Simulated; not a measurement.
## Calculated coordination and ⁸⁷Rb quadrupole coupling for Rb2WS4

Cell: a structure deposited in the COD, its atoms then relaxed with PBE in this cell.

Space group Pnma (No. 62); a = 9.6254, b = 7.0218, c = 12.3761 Å.

| site | Wyckoff | site symmetry | x | y | z |
| --- | --- | --- | --- | --- | --- |
| Rb1 | 4c | .m. | 0.4593 | 0.2500 | 0.1656 |
| Rb5 | 4c | .m. | 0.6592 | 0.2500 | 0.6083 |
| W | 4c | .m. | 0.2480 | 0.2500 | 0.5733 |
| S13 | 4c | .m. | 0.2877 | 0.2500 | 0.3983 |
| S17 | 8d | 1 | 0.3448 | 0.9967 | 0.6451 |
| S25 | 4c | .m. | 0.0225 | 0.2500 | 0.6078 |

One atom of each set is listed.

All values are calculated (DFT, r2SCAN, plane waves and PAW, scalar-relativistic, 500 eV cutoff, Γ-centred 3×4×3 k-points, Fermi–Dirac smearing 0.02 eV), not measured.

Q(⁸⁷Rb) = 133.5 mb.

(1) Order the Rb environments from the weakest to the strongest quadrupole coupling.
A. Rb5: 11 S at 3.50–4.42 Å; also 4 W at 3.98–4.26 Å, 3 Rb at 4.45–4.63 Å
B. Rb1: 9 S at 3.26–3.59 Å

Answers

(1) A (2.42 MHz, η = 0.97), B (8.84 MHz, η = 0.21).

Like point charges on the first shell alone (each adding as 1/d³) would give the same order.

The largest force is 0.3 eV/Å, so the atoms aren't at the calculated equilibrium and relaxing them would move these values. Without spin–orbit coupling (the program notes it for Rb) the gradients can shift by some per cent, and by up to a factor of two, as the program warns.

Cost: the run behind this (28 atoms in its input) took 3.9 min of wall time on one thread of Intel Xeon Platinum 8259CL (Skylake/Cascade Lake). Launch command: `dft run input.yaml --threads 1 --pin off --max-ram 3072MiB --backend cpu --events-out ev --progress --plain --runs-dir out`. The host was shared, and the program was a development build.
